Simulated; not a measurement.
A relaxed 1×1 slab of 6 planes, cut along (211) from a bcc crystal of one element, has a cell area of 11.64 Å² and a bulk spacing of 1.259 Å between its first planes. All-electron LAPW (PBE, scalar-relativistic, no spin polarisation) gives γ = 0.03 J/m², Φ = 4.60 eV and a change of the outer spacing of -8.5 %. The bcc structure needn't be the element's own.

**Question.** Which element is it?

**Answer.** Si. Other candidates weren't computed, and some may come near.

Time and hardware: 3 timed runs behind this (inputs of 6 atoms) took 63 s to 2.1 min of wall time each, on 2 threads of Arm Neoverse V1. The hosts were shared, so the times are rough. The program was a development build.
